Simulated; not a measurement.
Computed with DFT PBE, scalar-relativistic, plane waves, PAW. All cells share a 420 eV cutoff and Γ-centred k meshes spaced at most about 0.3 Å⁻¹ (about 0.25 or finer for metals, 2π included). Spin is collinear in cells that carry moments; the others ran without spin or lost their moments.

Temperature and zero-point effects are left out.

Question: Which of these relaxed structures of Be2RuS4 is the lowest in energy?
A.
(parallel moments up to 0.7 μB)
Space group Cmmm (No. 65). a = 6.662 Å, b = 9.634 Å, c = 3.259 Å, α = 90.00°, β = 90.00°, γ = 90.00°
| atom | site | symmetry | x | y | z |
| --- | --- | --- | --- | --- | --- |
| Be | 4f | ..2/m | 0.2500 | 0.7500 | 0.5000 |
| Ru | 2a | mmm | 0.0000 | 0.0000 | 0.0000 |
| S | 4i | m2m | 0.5000 | 0.2542 | 0.0000 |
| S | 4h | 2mm | 0.2562 | 0.0000 | 0.5000 |

B.
(no moments)
Space group R-3m:H (No. 166). a = 6.572 Å, b = 6.572 Å, c = 8.949 Å, α = 90.00°, β = 90.00°, γ = 120.00°
```
atom  site  symmetry       x       y       z
  Be    6c        3m  0.3333  0.6667  0.4441
  Ru    3b       -3m  0.3333  0.6667  0.1667
   S    9e      .2/m  0.1667  0.3333  0.3333
   S    3a       -3m  0.0000  0.0000  0.0000
```

C.
(no moments)
Space group R-3m:H (No. 166). a = 3.473 Å, b = 3.473 Å, c = 38.986 Å, α = 90.00°, β = 90.00°, γ = 120.00°
| atom | site | symmetry | x | y | z |
| --- | --- | --- | --- | --- | --- |
| Be | 6c | 3m | 0.3333 | 0.6667 | 0.8129 |
| Ru | 3a | -3m | 0.0000 | 0.0000 | 0.0000 |
| S | 6c | 3m | 0.0000 | 0.0000 | 0.7974 |
| S | 6c | 3m | 0.6667 | 0.3333 | 0.9675 |

Answer: C. The next of these, A, lies 0.31 eV/atom higher. Counting S atoms around Be and Ru (those within 1.25 times the shortest such distance or 1.15 times the sum of covalent radii, 1.27 where that leaves under three): C has Be 4, Ru 6; A has Be 6, Ru 6; B has Be 4, Ru 6. All come from invented guesses.

No dispersion correction is applied, so the spacing and binding between layers, chains or molecules are poorly described (R-3m at 19.4 Å³/atom), and this can change margins and order among such cells. Another magnetic order may lie lower. Cells relaxed within their symmetry can be saddle points. Some candidate types were left out of the draw beforehand, so a known form may be missing.
